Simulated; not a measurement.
**Energy ranking of In4Ru structures**

These are results of DFT PBE, scalar-relativistic, plane waves, PAW, not measurements. Settings: cutoff 420 eV, Γ-centred meshes spaced at most about 0.3 Å⁻¹, and about 0.25 Å⁻¹ or finer for metals (2π included), Gaussian smearing. Spin is collinear in cells that carry moments; the others ran without spin or lost their moments.

Formation energies are uncorrected and refer to the elements' standard structures at the same level.

These are static total energies at zero pressure. Only the structures computed here compete, so a lower one can exist. Kohn–Sham gaps at this level usually fall short of measured ones. The magnetic state reached may not be the lowest.

Invented guesses were relaxed alike, and ends that match in structure, energy and magnetic state were merged. ΔE counts from the first row. Coordination counts all near atoms (those within 1.25 times the shortest distance at each site; a plus sign parts nearer from farther groups; a slash parts the counts of unlike sites). The ends were matched against large subsets of the Crystallography Open Database and the Materials Project, so a missing match doesn't prove that a structure is unreported.

```csv
#,reached from,type and space group,atoms,Å³/atom,coordination,ΔE (meV/atom),gap on mesh (eV),moments,in databases
1,Hg4Pt type (Im-3m),Im-3m (No. 229),5,24.7,"In 2+6, Ru 8",0,0.00,none,no match
2,random cell,P4/mmm (No. 123),5,25.2,"In 8, Ru 8",78,0.00,none,no match
3,a cell proposed by chemical analogy,I4/mmm (No. 139),5,23.1,"In 12/4+9, Ru 8+4",94,0.00,none,no match
4,Ni4N type (Pm-3m),Pm-3m (No. 221),5,28.2,"In 2/12+8, Ru 6",113,0.00,none,no match
5,random cell,P4/mmm (No. 123),5,34.4,"In 3+4, Ru 8+2",149,0.00,none,no match
6,SnI4 type (P-43m),P-43m (No. 215),5,27.8,"In 1+3, Ru 4",512,0.00,none,no match
7,random cell,F-43m (No. 216),5,26.2,"In 6+3, Ru 12",758,0.25,none,no match
8,Mn4N type (Pm-3m),Pm-3m (No. 221),5,33.7,"In 2/6, Ru 12+8",1308,0.00,"parallel, 2.6 μB",no match
```

The lowest: Space group Im-3m (No. 229), cubic, a = 6.274 Å. Around In lie 2 Ru at 2.72 Å and 6 In at 3.14 Å; around Ru lie 8 In at 2.72 Å. Its energy over the elements is −0.02 eV/atom. The formation energy is too near zero to say whether this cell lies below the elements. An observed structure of this formula, if there is one, may be missing.

```cif
data_structure
_symmetry_space_group_name_H-M 'Im-3m'
_symmetry_Int_Tables_number 229
_cell_length_a 6.2737
_cell_length_b 6.2737
_cell_length_c 6.2737
_cell_angle_alpha 90.000
_cell_angle_beta 90.000
_cell_angle_gamma 90.000
_cell_volume 246.93
loop_
_atom_site_label
_atom_site_type_symbol
_atom_site_symmetry_multiplicity
_atom_site_Wyckoff_symbol
_atom_site_fract_x
_atom_site_fract_y
_atom_site_fract_z
_atom_site_occupancy
In1 In 8 c 0.25000 0.25000 0.25000 1
Ru1 Ru 2 a 0.00000 0.00000 0.00000 1
```

The second: Space group P4/mmm (No. 123), tetragonal, a = 4.556 Å, c = 6.069 Å. In has 2 Ru at 2.76 Å and 6 In at 2.96–3.22 Å; around Ru lie 8 In at 2.76 Å. Counting all near atoms, the first has In 2+6, Ru 8 and the second has In 8, Ru 8. Cells relaxed within their symmetry can be saddle points. Some structure types and database cells were kept out of the candidates from the start, so a known form may be missing.
